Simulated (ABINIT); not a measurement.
# CuSe (P6_3/mmc) in ABINIT: single point with LDA-Teter

Aim: the single point of CuSe with LDA-Teter.

Program: ABINIT 10.8.3 (patched build). These are calculated values, not measurements. Logs are shortened: lines on timing, memory, paths and dates and some standing lists are left out, and cuts for length are marked. The log counts tension as positive stress, the text compression.

## (1) Starting point

Symmetry: P6_3/mmc, No. 194, hexagonal system. Conventional cell: a = 4.085 Å, b = 4.085 Å, c = 5.690 Å, α = 90.00°, β = 90.00°, γ = 120.00°. Cu (site symmetry -3m) is surrounded by 6 Se at 2.75 Å and 2 Cu at 2.85 Å. Se (site symmetry -6m2) has 6 Cu at 2.75 Å as nearest neighbours.

The cell was built by a generator and needn't be a form met in nature.

## (2) Single point, LDA-Teter

run.abi reads:

```
# Pseudopotentials
pp_dirpath "./"
pseudos "Cu.hgh, Se.hgh"

# Structure
acell 7.7202898119 7.7202898022 10.7525967346
rprim
     1.0000000000     0.0000000000     0.0000000000
    -0.4999999994     0.8660254041     0.0000000000
     0.0000000000     0.0000000000     1.0000000000
ntypat 2
znucl 29 34
natom 4
typat 1 1 2 2
xred
     0.0000000000     0.0000000000     0.0000000000
     0.0000000000     0.0000000000     0.5000000000
     0.3333333300     0.6666666700     0.2500000000
     0.6666666700     0.3333333300     0.7500000000

# Plane-wave basis
ecut 734.707429 eV

# k points
kptopt 1
ngkpt 6 6 4
nshiftk 1
shiftk 0.0 0.0 0.0

# Exchange and correlation
ixc 1

# Bands and occupations
nband 11
occopt 3
tsmear 0.05 eV

# SCF cycle
nstep 100
tolvrs 1.0e-10

# Output
iomode 3
prtwf 0
prtden 0
prteig 0
prtebands 0
enunit 1
```

Potentials or basis: HGH LDA.

Run with:

```sh
abinit run.abi > log 2>&1
```

run.abo:

```text
.Version 10.8.3 of ABINIT
 Symmetries : space group P6_3/m m c (#194); Bravais hP (primitive hexag.)
================================================================================
 Values of the parameters that define the memory need of the present run
     intxc =       0    ionmov =       0      iscf =       7    lmnmax =       6
     lnmax =       6     mgfft =      54  mpssoang =       3    mqgrid =    3001
     natom =       4  nloc_mem =       1    nspden =       1   nspinor =       1
    nsppol =       1      nsym =      24    n1xccc =       0    ntypat =       2
    occopt =       3   xclevel =       1
       mpw =        3750          nfft =       86400          nkpt =          21
================================================================================
================================================================================

--------------------------------------------------------------------------------
------------- Echo of variables that govern the present computation ------------
--------------------------------------------------------------------------------
 -outvars: echo values of preprocessed input variables --------
            acell      7.7202898119E+00  7.7202898022E+00  1.0752596735E+01 Bohr
              amu      6.35460000E+01  7.89600000E+01
             ecut      2.70000000E+01 Hartree
           enunit           1
         kptrlatt        6    0    0      0    6    0      0    0    4
          kptrlen      4.30103869E+01
            natom           4
            nband          11
            ngfft          40      40      54
             nkpt          21
            nstep         100
             nsym          24
           ntypat           2
           occopt           3
           prtden           0
        prtebands           0
           prteig           0
            prtwf           0
            rprim      1.0000000000E+00  0.0000000000E+00  0.0000000000E+00
                      -4.9999999940E-01  8.6602540410E-01  0.0000000000E+00
                       0.0000000000E+00  0.0000000000E+00  1.0000000000E+00
          spgroup         194
           tolvrs      1.00000000E-10
           tsmear      1.83746611E-03 Hartree
            typat      1  1  2  2
           xangst      0.0000000000E+00  0.0000000000E+00  0.0000000000E+00
                       0.0000000000E+00  0.0000000000E+00  2.8450145731E+00
                       3.3451672798E-09  2.3587076117E+00  1.4225072865E+00
                       2.0427007153E+00  1.1793538058E+00  4.2675218596E+00
            xcart      0.0000000000E+00  0.0000000000E+00  0.0000000000E+00
                       0.0000000000E+00  0.0000000000E+00  5.3762983673E+00
                       6.3214500042E-09  4.4573113971E+00  2.6881491837E+00
                       3.8601449091E+00  2.2286556986E+00  8.0644475509E+00
             xred      0.0000000000E+00  0.0000000000E+00  0.0000000000E+00
                       0.0000000000E+00  0.0000000000E+00  5.0000000000E-01
                       3.3333333333E-01  6.6666666667E-01  2.5000000000E-01
                       6.6666666667E-01  3.3333333333E-01  7.5000000000E-01
            znucl       29.00000   34.00000

================================================================================

 chkinp: Checking input parameters for consistency.

================================================================================
== DATASET  1 ==================================================================

--- !DatasetInfo
iteration_state: {dtset: 1, }
dimensions: {natom: 4, nkpt: 21, mband: 11, nsppol: 1, nspinor: 1, nspden: 1, mpw: 3750, }
cutoff_energies: {ecut:  27.0, pawecutdg:  -1.0, }
electrons: {nelect:   1.40000000E+01, charge:   0.00000000E+00, occopt:   3.00000000E+00, tsmear:   1.83746611E-03, }
meta: {optdriver: 0, ionmov: 0, optcell: 0, iscf: 7, paral_kgb: 0, }
...

 Exchange-correlation functional for the present dataset will be:
  LDA: new Teter (4/93) with spin-polarized option - ixc=1
  S. Goedecker, M. Teter, J. Huetter, PRB 54, 1703 (1996)

 Real(R)+Recip(G) space primitive vectors, cartesian coordinates (Bohr,Bohr^-1):
 R(1)=  7.7202898  0.0000000  0.0000000  G(1)=  0.1295288  0.0747835  0.0000000
 R(2)= -3.8601449  6.6859671  0.0000000  G(2)=  0.0000000  0.1495670  0.0000000
 R(3)=  0.0000000  0.0000000 10.7525967  G(3)=  0.0000000  0.0000000  0.0930008
 Unit cell volume ucvol=  5.5502328E+02 bohr^3
 Angles (23,13,12)=  9.00000000E+01  9.00000000E+01  1.20000000E+02 degrees

 getcut: wavevector=  0.0000  0.0000  0.0000  ngfft=  40  40  54
         ecut(hartree)=     27.000   => boxcut(ratio)=   2.14701

--- Pseudopotential description ------------------------------------------------
- pspini: atom type   1  psp file is ./Cu.hgh
    3    1    2    0      2001   0.00000      pspcod,pspxc,lmax,lloc,mmax,r2well

 pspatm : COMMENT -
  the projectors are not normalized,
  so that the KB energies are not consistent with
  definition in PRB44, 8503 (1991).
  However, this does not influence the results obtained hereafter.

- pspini: atom type   2  psp file is ./Se.hgh
    3    1    2    0      2001   0.00000      pspcod,pspxc,lmax,lloc,mmax,r2well

 pspatm : COMMENT -
  the projectors are not normalized,
  so that the KB energies are not consistent with
  definition in PRB44, 8503 (1991).
  However, this does not influence the results obtained hereafter.

   3.33737671E+02                                ecore*ucvol(ha*bohr**3)
--------------------------------------------------------------------------------

================================================================================

--- !BeginCycle
iteration_state: {dtset: 1, }
solver: {iscf: 7, nstep: 100, nline: 4, wfoptalg: 0, }
tolerances: {tolvrs: 1.00E-10, }
...

     iter   Etot(hartree)      deltaE(h)  residm     vres2
 ETOT  1  -20.049385461086    -2.005E+01 2.412E-02 6.148E+01
 ETOT  2  -20.070176005357    -2.079E-02 2.597E-03 1.943E+00
 ETOT  3  -20.070346427735    -1.704E-04 1.916E-04 2.183E-01
 ETOT  4  -20.070359747659    -1.332E-05 1.634E-04 1.310E-02
 ETOT  5  -20.070360652286    -9.046E-07 1.730E-05 7.543E-05
 ETOT  6  -20.070360657497    -5.212E-09 1.713E-05 2.062E-06
 ETOT  7  -20.070360657672    -1.748E-10 4.834E-06 5.710E-08
 ETOT  8  -20.070360657678    -5.389E-12 4.479E-06 1.486E-10
 ETOT  9  -20.070360657677     1.812E-13 3.628E-06 3.201E-12

 At SCF step    9       vres2   =  3.20E-12 < tolvrs=  1.00E-10 =>converged.

 Cartesian components of stress tensor (hartree/bohr^3)
  sigma(1 1)=  1.67190350E-03  sigma(3 2)=  0.00000000E+00
  sigma(2 2)=  1.67190351E-03  sigma(3 1)=  0.00000000E+00
  sigma(3 3)=  1.64774392E-03  sigma(2 1)= -3.90760574E-12

--- !ResultsGS
iteration_state: {dtset: 1, }
comment   : Summary of ground state results
lattice_vectors:
- [  7.7202898,   0.0000000,   0.0000000, ]
- [ -3.8601449,   6.6859671,   0.0000000, ]
- [  0.0000000,   0.0000000,  10.7525967, ]
lattice_lengths: [   7.72029,    7.72029,   10.75260, ]
lattice_angles: [ 90.000,  90.000, 120.000, ] # degrees, (23, 13, 12)
lattice_volume:   5.5502328E+02
convergence: {deltae:  1.812E-13, res2:  3.201E-12, residm:  3.628E-06, diffor: null, }
etotal    :  -2.00703607E+01
entropy   :   0.00000000E+00
fermie    :   2.91575509E-03
cartesian_stress_tensor: # hartree/bohr^3
- [  1.67190350E-03,  -3.90760574E-12,   0.00000000E+00, ]
- [ -3.90760574E-12,   1.67190351E-03,   0.00000000E+00, ]
- [  0.00000000E+00,   0.00000000E+00,   1.64774392E-03, ]
pressure_GPa:  -4.8952E+01
xred      :
- [  0.0000E+00,   0.0000E+00,   0.0000E+00, Cu]
- [  0.0000E+00,   0.0000E+00,   5.0000E-01, Cu]
- [  3.3333E-01,   6.6667E-01,   2.5000E-01, Se]
- [  6.6667E-01,   3.3333E-01,   7.5000E-01, Se]
cartesian_forces: # hartree/bohr
- [ -3.09537944E-28,  -5.00896496E-28,  -0.00000000E+00, ]
- [ -3.09537944E-28,  -5.00896496E-28,  -0.00000000E+00, ]
- [  3.00818565E-28,  -2.06147855E-27,  -0.00000000E+00, ]
- [  3.18257323E-28,   3.06327154E-27,  -0.00000000E+00, ]
force_length_stats: {min:   5.88821738E-28, max:   3.07975977E-27, mean:   1.58517862E-27, }
...

 Integrated electronic density in atomic spheres:
 ------------------------------------------------
 Atom  Sphere_radius  Integrated_density
    1        2.00000          0.28959741
    2        2.00000          0.28959741
    3        2.00000          3.03930612
    4        2.00000          3.03930612
================================================================================

 ----iterations are completed or convergence reached----

 Mean square residual over all n,k,spin=   17.903E-09; max=  36.276E-07
 reduced coordinates (array xred) for    4 atoms
       0.000000000000      0.000000000000      0.000000000000
       0.000000000000      0.000000000000      0.500000000000
       0.333333333333      0.666666666667      0.250000000000
       0.666666666667      0.333333333333      0.750000000000
 rms dE/dt=  7.4583E-27; max dE/dt=  1.2790E-26; dE/dt below (all hartree)
    1       0.000000000000      0.000000000000      0.000000000000
    2       0.000000000000      0.000000000000      0.000000000000
    3      -0.000000000000      0.000000000000      0.000000000000
    4      -0.000000000000     -0.000000000000      0.000000000000

 cartesian coordinates (angstrom) at end:
    1      0.00000000000000     0.00000000000000     0.00000000000000
    2      0.00000000000000     0.00000000000000     2.84501457306008
    3      0.00000000334517     2.35870761166783     1.42250728653004
    4      2.04270071529884     1.17935380583391     4.26752185959011

 cartesian forces (hartree/bohr) at end:
    1     -0.00000000000000    -0.00000000000000    -0.00000000000000
    2     -0.00000000000000    -0.00000000000000    -0.00000000000000
    3      0.00000000000000    -0.00000000000000    -0.00000000000000
    4      0.00000000000000     0.00000000000000    -0.00000000000000
 frms,max,avg= 1.0999442E-27 3.0632715E-27   0.000E+00  0.000E+00  0.000E+00 h/b

 cartesian forces (eV/Angstrom) at end:
    1     -0.00000000000000    -0.00000000000000    -0.00000000000000
    2     -0.00000000000000    -0.00000000000000    -0.00000000000000
    3      0.00000000000000    -0.00000000000000    -0.00000000000000
    4      0.00000000000000     0.00000000000000    -0.00000000000000
 frms,max,avg= 5.6561407E-26 1.5751976E-25   0.000E+00  0.000E+00  0.000E+00 e/A
 length scales=  7.720289811900  7.720289802200 10.752596734600 bohr
              =  4.085401427253  4.085401422119  5.690029146120 angstroms
 Fermi (or HOMO) energy (eV) =   0.07934   Average Vxc (eV)=  -8.39504
 Eigenvalues (   eV  ) for nkpt=  21  k points:
 kpt#   1, nband= 11, wtk=  0.00694, kpt=  0.0000  0.0000  0.0000 (reduced coord)
 -12.37485  -11.22500   -3.72878   -0.36676   -0.36676    0.30821    0.30821    1.44494
   2.14223    4.18864    7.77991
 prteigrs : prtvol=0 or 1, do not print more k-points.

--- !EnergyTerms
iteration_state     : {dtset: 1, }
comment             : Components of total free energy in Hartree
kinetic             :  6.54021761964790E+00
hartree             :  1.98049456589941E+00
xc                  : -4.33962949582156E+00
Ewald energy        : -1.76240751469140E+01
psp_core            :  6.01303918092119E-01
local_psp           : -8.80778098471040E+00
non_local_psp       :  1.57989472081769E+00
internal            : -2.00695748029889E+01
'-kT*entropy'       : -7.85854688604742E-04
total_energy        : -2.00703606576775E+01
total_energy_eV     : -5.46142335952203E+02
band_energy         : -2.38934813903765E+00
...

 Cartesian components of stress tensor (hartree/bohr^3)
  sigma(1 1)=  1.67190350E-03  sigma(3 2)=  0.00000000E+00
  sigma(2 2)=  1.67190351E-03  sigma(3 1)=  0.00000000E+00
  sigma(3 3)=  1.64774392E-03  sigma(2 1)= -3.90760574E-12

-Cartesian components of stress tensor (GPa)         [Pressure= -4.8952E+01 GPa]
- sigma(1 1)=  4.91890993E+01  sigma(3 2)=  0.00000000E+00
- sigma(2 2)=  4.91890995E+01  sigma(3 1)=  0.00000000E+00
- sigma(3 3)=  4.84783000E+01  sigma(2 1)= -1.14965730E-07

== END DATASET(S) ==============================================================
================================================================================

 -outvars: echo values of variables after computation  --------
            acell      7.7202898119E+00  7.7202898022E+00  1.0752596735E+01 Bohr
           etotal     -2.0070360658E+01
            fcart     -3.0953794401E-28 -5.0089649641E-28 -0.0000000000E+00
                      -3.0953794401E-28 -5.0089649641E-28 -0.0000000000E+00
                       3.0081856531E-28 -2.0614785478E-27 -0.0000000000E+00
                       3.1825732272E-28  3.0632715406E-27 -0.0000000000E+00
            rprim      1.0000000000E+00  0.0000000000E+00  0.0000000000E+00
                      -4.9999999940E-01  8.6602540410E-01  0.0000000000E+00
                       0.0000000000E+00  0.0000000000E+00  1.0000000000E+00
           strten      1.6719035032E-03  1.6719035081E-03  1.6477439243E-03
                       0.0000000000E+00  0.0000000000E+00 -3.9076057362E-12
           xangst      0.0000000000E+00  0.0000000000E+00  0.0000000000E+00
                       0.0000000000E+00  0.0000000000E+00  2.8450145731E+00
                       3.3451672798E-09  2.3587076117E+00  1.4225072865E+00
                       2.0427007153E+00  1.1793538058E+00  4.2675218596E+00
             xred      0.0000000000E+00  0.0000000000E+00  0.0000000000E+00
                       0.0000000000E+00  0.0000000000E+00  5.0000000000E-01
                       3.3333333333E-01  6.6666666667E-01  2.5000000000E-01
                       6.6666666667E-01  3.3333333333E-01  7.5000000000E-01
 Calculation completed.
```

Run time: 37 s. Hardware: 1 thread of Intel Xeon Platinum 8488C (Sapphire Rapids), shared host; peak memory 0.08 GiB.

What came out:

```
Free energy                                           : -546.1423 eV
Pressure                                              : -49.0 GPa
Band gap on the k mesh                                : none (metal or under the smearing width)
Valence electrons inside the program's atomic spheres : Cu 0.29; Se 3.04
```

Levels at points of the mesh, in eV from the Fermi level:
| k point | band 3 | band 4 | band 5 | band 6 | band 7 | band 8 | band 9 | band 10 | band 11 |
| --- | --- | --- | --- | --- | --- | --- | --- | --- | --- |
| (0.00, 0.00, 0.00) | -3.81 | -0.45 | -0.45 | 0.23 | 0.23 | 1.37 | 2.06 | 4.11 | 7.70 |
| (0.50, 0.00, 0.00) | -3.99 | -2.52 | -2.07 | -1.68 | -0.86 | 0.18 | 3.92 | 4.75 | 5.40 |
| (0.00, 0.00, 0.50) | -1.77 | -1.77 | -0.08 | -0.08 | -0.08 | -0.08 | 3.88 | 3.88 | 7.25 |
| (0.50, 0.00, 0.50) | -3.98 | -3.98 | -0.92 | -0.92 | -0.48 | -0.48 | 4.35 | 4.35 | 7.29 |

Caveat: the pressure on the cell as given is tens of GPa; HGH potentials are hard and often keep d shells in the core, so these values are rough; the run has no spin polarisation.
